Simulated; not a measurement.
The structure comes from a relaxation in the same program, started in the rocksalt type, and has space group Fm-3m. Whether it is a known phase or the ground state wasn't checked.

Input and log of a run on SiRu: DFT, PBE, PAW with the program's default frozen-core files, scalar-relativistic.

```yaml
crystal:
  lattice:
    - [0.0, 2.4429284933, 2.4429284933]
    - [2.4429284933, 0.0, 2.4429284933]
    - [2.4429284933, 2.4429284933, 0.0]
  atoms:
    - { symbol: Ru, position: [0.0, 0.0, 0.0] }
    - { symbol: Si, position: [0.5, 0.5, 0.5] }
kpoints:
  mp_grid: { grid: [12, 12, 12] }
  band_path:
    path:
      - [0.0, 0.0, 0.0]
      - [0.5, 0.0, 0.5]
      - [0.625, 0.25, 0.625]
      - [0.375, 0.375, 0.75]
      - [0.0, 0.0, 0.0]
      - [0.5, 0.5, 0.5]
      - [0.5, 0.25, 0.75]
      - [0.5, 0.0, 0.5]
    npoints: 8
scf:
  occupations: { method: fermi_dirac, width: 0.08 }
hamiltonian:
  xc: pbe
  pseudopotentials: { kind: paw }
output:
  forces: true
  stress: true
  eigenvalues: true
  efg: { contact_densities: true }
  populations: true
  bader: true
  dos: { projected: true, de: 0.2, e_range: [-14, 8] }
```

The log:

```
Ru: output.efg is read without spin–orbit coupling, which moves field gradients at and beside such atoms by some per cent and up to a factor of two; PAW files take it under magnetization.noncollinear and magnetization.spin_orbit
Engine: dft
Pseudopotentials: kind: paw
Pseudopotential: Ru, paw, valence charge 16, recommended cutoff 420 eV (normal)
Pseudopotential: Si, paw, valence charge 4, recommended cutoff 420 eV (normal)
Functional definition: PBE
  parameter kappa = 0.804
  parameter beta = 0.06672455060314922
  exchange = pbe_x(kappa = kappa, mu = beta*pi^2/3)
  correlation = pbe_c(beta = beta)
Crystal: 2 atoms, lattice volume = 29.158 Å³
Basis set: ecut = 420 eV, 537 PW (Γ), exchange–correlation on 48×48×48 points (8 copies of the dense FFT grid, shifted against one another)
Bands: 14, of which v1, the nominal top of the filled ones, is band 10 counted from 1 (9 counted from 0)
Symmetry: 48 space group operations
Space group: Fm-3m (ITA 225), of the structure as read, at distance tolerance 3.1e-5 Å
k-points: 72 of 1728
Non-local potential: Ru, projectors of the file, l = 0: 3, l = 1: 2, l = 2: 2, l = 3: 1
Non-local potential: Si, projectors of the file, l = 0: 2, l = 1: 2, l = 2: 2
PAW form: soft (Blöchl's): semilocal exchange-correlation on the pseudo side does not see the compensation charge
PAW one-centre angular grid: Ru, 590 points (default); XC on 64 Gauss nodes
PAW one-centre angular grid: Si, 110 points (default); XC on 64 Gauss nodes
Initial density: superposition of atomic densities (neutral atoms: chi_scale 0, normalization atom), corrected by the library's trained network
Initial wavefunctions: pseudopotential atomic-orbital guess
Functional: x = pbe(κ = 0.804, μ = 0.2195149727645171), c = pbe(β = 0.06672455060314922)
SCF iter   1: F=—  HF=-6514.459002 eV  |F-HF|=—  |Δ(HF+E_count)|=         —  Δρ=4.15e-3  dr2=3.23e-3  ethr=1.77e-3  ⟨swp⟩=5.1  Hψ=5752  notcnv=0
preconditioner: auto → none  [metal: Δε(μ)=0.203 eV  Ē_g=7.941 eV  σ=0.080 eV  W_gap=0.44  n_scr=8 (ndim 8)  ℏωp=23.8 eV  f_vac=0.000  D(μ)=0.83/eV (n_scr^D=8)  sad-step TF]
SCF iter   2: F=—  HF=-6514.458345 eV  |F-HF|=—  |Δ(HF+E_count)|=   6.57e-4  Δρ=2.48e-3  dr2=1.63e-3  ethr=1.62e-5  ⟨swp⟩=2.0  Hψ=1757  notcnv=0
SCF iter   3: F=—  HF=-6514.457965 eV  |F-HF|=—  |Δ(HF+E_count)|=   3.80e-4  Δρ=2.88e-4  dr2=1.21e-5  ethr=8.13e-6  ⟨swp⟩=2.6  Hψ=1692  notcnv=0
SCF iter   4: F=—  HF=-6514.457948 eV  |F-HF|=—  |Δ(HF+E_count)|=   1.68e-5  Δρ=8.44e-5  dr2=2.19e-6  ethr=6.03e-8  ⟨swp⟩=2.7  Hψ=1695  notcnv=0
iter 5 did not close the SCF: its close was put off for the readings that it lacked (scf_convergence_deferred on its scf_iter line)
SCF iter   5: F=-6514.457948 eV  HF=-6514.457948 eV  |F-HF|=5.58e-8  |Δ(HF+E_count)|=   4.23e-7  Δρ=1.95e-5  dr2=7.74e-8  ethr=1.10e-8  ⟨swp⟩=2.4  Hψ=1474  notcnv=0
SCF iter   6: F=-6514.457948 eV  HF=-6514.457948 eV  |F-HF|=3.78e-10  |Δ(HF+E_count)|=   1.31e-8  Δρ=4.09e-6  dr2=1.54e-9  ethr=3.87e-10  ⟨swp⟩=2.6  Hψ=3754  notcnv=0
SCF 1 converged in 6 iterations: F = -6514.457948 eV  dr2 = 1.54e-9
  greatest PAW one-centre occupation: 0.999 electrons in one spin orbital (limit 2), on the Ru atom at site 0 (counted from 0), in its partial waves of l = 0
NSCF: frozen V_eff on 57 k-points
SCF converged after 6 iterations
Free energy (F): -6514.457948 eV
Harris-Foulkes:  -6514.457948 eV  (|F-HF|=3.78e-10)
Internal energy: -6514.439648 eV  (E = F + TS)
E sigma→0 (E₀):  -6514.448798 eV
Entropy (-TS):   -0.018301 eV (-9.150 meV/atom)
Fermi energy:    15.885444 eV
--- Per-component energies (eV) ---
  E_band       = -128.299493
  E_kinetic    = 560.881666
  E_local      = -1816.935232  (includes V_loc(G=0)·N_el)
  E_nonlocal   = 371.816028
  E_hartree    = 634.859934
  E_xc         = -246.849323
  E_vxc        = -287.429742  (∫ρ·V_xc dr)
  E_paw        = -3974.958739  (= ΣΔE_a)
  E_vpaw       = -226.353443  (= ΣTr[D̂ρ^β])
  E_aug_tail   = -0.000167  (compensation charges beyond the density's cutoff)
  E_ewald      = -2043.253815
  E_smearing   = -0.018301  (= −TS)
  E_closure    = -0.000000  (closes the sum)
  Σ components = -6514.457948   (vs F -6514.457948, Δ=0.00e0)
--- Forces (eV/Å), atoms counted from 1 ---
  atom   1  Ru    -0.00000000     0.00000000     0.00000000
  atom   2  Si     0.00000000    -0.00000000    -0.00000000
  max |Σ_I F_I| component: 6.90e-31 eV/Å
--- Stress (GPa, compression-positive) ---
        0.014588      -0.000000      -0.000000
        0.000000       0.014588      -0.000000
       -0.000000       0.000000       0.014588
  P = ⅓ Tr σ = 0.0146 GPa (0.146 kbar)
--- PAW observables at the nuclei: V_zz in 10²¹ V/m², potentials from the cell's mean, atoms counted from 1 ---
  atom   1  Ru V_zz =    +0.000000   η = 0.0000   by run symmetry: forbidden
            electrostatic potential = -6798.174608 V   contact ρ = 719451.591208 e/Å³
  atom   2  Si V_zz =    -0.000000   η = 0.0000   by run symmetry: forbidden
            electrostatic potential = -1367.916131 V   contact ρ = 12813.226122 e/Å³
--- Band table (eV; the first three rows and the last of 72) ---
  k-point 0: bands = ["-56.4285", "-26.4821", "-26.4821", "-26.4821", "4.2930", "13.2120", "13.2120", "13.2120", "13.4480", "13.4480", "19.0448", "19.0448", "19.0448", "25.6684"]
  k-point 1: bands = ["-56.4281", "-26.4882", "-26.4830", "-26.4830", "4.4330", "13.0676", "13.1909", "13.1909", "13.3963", "13.3963", "18.7301", "19.3427", "19.3427", "25.5888"]
  k-point 2: bands = ["-56.4269", "-26.5048", "-26.4854", "-26.4854", "4.8457", "12.6396", "12.8326", "12.8326", "13.6309", "13.6309", "18.0282", "20.1123", "20.1123", "24.9068"]
  k-point 71: bands = ["-56.4202", "-26.5397", "-26.5397", "-26.5174", "7.6951", "11.4906", "11.4906", "11.9527", "15.5712", "16.2078", "16.2078", "16.3807", "17.7663", "26.2361"]
--- Löwdin populations: 2 sites ---
  site symbol       q [e]
     0     Ru     16.0250
     1     Si      3.8654
  spilling = 0.005483 (of n_electrons = 20.000000)
--- Bader charges: 2 sites ---
  site symbol  charge [e]  shift [e]
     0     Ru     -0.5197     0.0029
     1     Si      0.5197     0.0029
  estimated error of the sums over rays = 4.7e-4 e
```

Time and hardware: the run behind this (2 atoms in its input) took 12 s of wall time on one thread (processor not recorded). The program was a development build.
